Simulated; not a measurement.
**BeSe, a known structure type with other elements, at an estimated volume**

```
CELL_PARAMETERS angstrom
3.58760 0.00000 0.00000
-1.79380 3.10695 0.00000
0.00000 0.00000 5.86150
ATOMIC_POSITIONS crystal
Be 0.00000 0.00000 0.00000
Be 0.00000 0.00000 0.50000
Se 0.33333 0.66667 0.25000
Se 0.66667 0.33333 0.75000
```

Level: PBE, no spin polarisation; 420 eV; 8×8×5 Γ-centred mesh; cold occupations (width 0.0198 eV); the program, fixed geometry.

(1) Are the atoms at rest?

(2) Give the Bader charges.

(3) Is there a gap, and of what kind?

(4) Is the cell too large or too small?

Origin: a known structure type with other elements, at an estimated volume, so it need not be a known compound. Caveats: the mesh misses a band edge that the path finds.

Answers

(1) The forces vanish by the symmetry of the sites.

(2) Bader charges in e: Be +1.52, Se -1.52. In the mean Be gives up most and Se takes most.

(3) The gap is 0.54 eV, indirect (the least direct gap found is 2.50 eV). A semilocal functional usually gives too small a gap.

(4) The pressure is -6.8 GPa (compression positive), so with the atoms held at these fractions the cell would first shrink. The principal stresses -10.0, -5.2, -5.2 GPa differ, so its shape would change too.

Run time: the run behind this (4 atoms in its input) took 20 s (wall time) on one thread (processor not recorded). The program was a development build.
